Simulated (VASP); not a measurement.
Write the native input for VASP 6.6.1 that does the following.

* Task: relaxation of cell and atoms
* Functional: PBE
* Dispersion: D4
* Potentials or basis: VASP PAW PBE potentials, release 64 (Rh_pv, Pt)
* Cutoff: 600 eV
* k mesh: 9 × 9 × 9
* Occupations: fermi-dirac, width 0.05 eV
* Spin: no spin polarisation
* Further INCAR settings: ALGO = Fast; EDIFF = 1e-06; IBRION = 2; EDIFFG = -0.01; NSW = 40; ISIF = 3

The structure of PtRh lies in POSCAR:

```
PtRh
1.0
    0.0000000000      2.4348554400      2.4348554400
    2.4348554400      0.0000000000      2.4348554400
    2.4348554400      2.4348554400      0.0000000000
Rh Pt
1 1
Direct
    0.5000000000      0.5000000000      0.5000000000
    0.0000000000      0.0000000000      0.0000000000
```

The cell was built by a generator and needn't be a form met in nature.

The input as run:

INCAR

```
SYSTEM = PtRh
PREC     = Accurate       ! precision mode
ENCUT    = 600            ! plane-wave cutoff, eV
EDIFF    = 1E-6           ! SCF threshold, eV
ISMEAR   = -1             ! smearing method
SIGMA    = 0.05           ! smearing width, eV
LREAL    = .False.        ! projectors in reciprocal space
LASPH    = .True.         ! aspherical terms in the spheres
NELM     = 60             ! most SCF steps
ALGO     = Fast           ! electronic algorithm
ISIF     = 3              ! what is computed and relaxed
LWAVE    = .False.        ! write WAVECAR
LCHARG   = .False.        ! write CHGCAR
GGA      = PE             ! functional
IVDW     = 13             ! dispersion correction
IBRION   = 2              ! ionic algorithm
NSW      = 40             ! ionic steps
EDIFFG   = -0.01          ! ionic threshold
```

KPOINTS

```
Automatic mesh
0
Gamma
  9 9 9
  0 0 0
```

Potentials or basis: VASP PAW PBE potentials, release 64 (Rh_pv, Pt).

The run is started by

```console
$ cat potpaw_PBE.64/Rh_pv/POTCAR potpaw_PBE.64/Pt/POTCAR > POTCAR
$ mpirun -np 1 vasp_std > vasp.out
```

Results of the run:

* Relaxed volume: 16.72 Å³/atom
* Relaxed cell: a = 3.617 Å, b = 3.617 Å, c = 3.617 Å, α = 60.00°, β = 60.00°, γ = 60.00°
* Space group after relaxing (to 0.05 Å): Fm-3m (No. 225)
* Energy gained by relaxing: 271.5 meV/atom
* Ionic steps: 8
* Pressure after relaxing: 0.1 GPa
* Band gap on the k mesh: none (metal or under the smearing width)
* Dispersion energy per atom: -0.711 eV

Caveat: the volume moved by over 15 % at a fixed basis, so the end points are rough; pairwise dispersion overbinds metals, which lowers pressure and volume.

Wall time 2.8 min on 1 thread of AMD EPYC 7R43 64-Core Processor (Zen 3), on a shared host, peak memory 0.15 GiB.
